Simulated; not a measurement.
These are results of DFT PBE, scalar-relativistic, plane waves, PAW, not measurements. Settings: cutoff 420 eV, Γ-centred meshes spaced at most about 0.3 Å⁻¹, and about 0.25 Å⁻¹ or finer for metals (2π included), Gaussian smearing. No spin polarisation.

All energies are static (0 K, no zero-point motion).

Two relaxed structures of LuSc2N3:

A.

Space group P6/mmm (No. 191). a = 5.659 Å, b = 5.659 Å, c = 2.932 Å, α = 90.00°, β = 90.00°, γ = 120.00°
| atom | site | symmetry | x | y | z |
| --- | --- | --- | --- | --- | --- |
| Lu | 1b | 6/mmm | 0.0000 | 0.0000 | 0.5000 |
| Sc | 2d | -6m2 | 0.6667 | 0.3333 | 0.5000 |
| N | 3f | mmm | 0.5000 | 0.0000 | 0.0000 |

B.

Space group R-3m:H (No. 166). a = 5.904 Å, b = 5.904 Å, c = 9.405 Å, α = 90.00°, β = 90.00°, γ = 120.00°
| atom | site | symmetry | x | y | z |
| --- | --- | --- | --- | --- | --- |
| Lu | 3b | -3m | 0.3333 | 0.6667 | 0.1667 |
| Sc | 6c | 3m | 0.3333 | 0.6667 | 0.8727 |
| N | 9e | .2/m | 0.0000 | 0.5000 | 0.0000 |

**Question.** Which would you expect to be lower, and how large is the difference?

**Answer.** B is lower, by 281 meV/atom. A has space group P6/mmm (No. 191), 13.5 Å³/atom and no gap on its mesh; B has space group R-3m (No. 166), 15.8 Å³/atom and no gap. Counting N atoms around Lu and Sc (those within 1.25 times the shortest such distance or 1.15 times the sum of covalent radii; the shortest distance is added where it is long for a bond), A has Lu 12 from 3.2 Å, Sc 6 and B has Lu 6, Sc 3. The lower one is the more open, so pressure narrows the difference. In A, Lu is surrounded by 2 Lu at 2.93 Å, 12 N at 3.19 Å and 6 Sc at 3.27 Å; Sc has 6 N at 2.19 Å, 2 Sc at 2.93 Å, 3 Lu at 3.27 Å and 3 Sc at 3.27 Å; N is surrounded by 4 Sc at 2.19 Å, 6 N at 2.83–2.93 Å and 4 Lu at 3.19 Å. In B, around Lu lie 6 N at 2.32 Å, 2 Sc at 2.76 Å and 6 Sc at 3.43 Å; Sc is surrounded by 3 N at 2.08 Å, 1 Lu at 2.76 Å and 3 Lu at 3.43 Å; N is surrounded by 2 Sc at 2.08 Å and 2 Lu at 2.32 Å. Both come from invented guesses.

Cells relaxed within their symmetry can be saddle points.
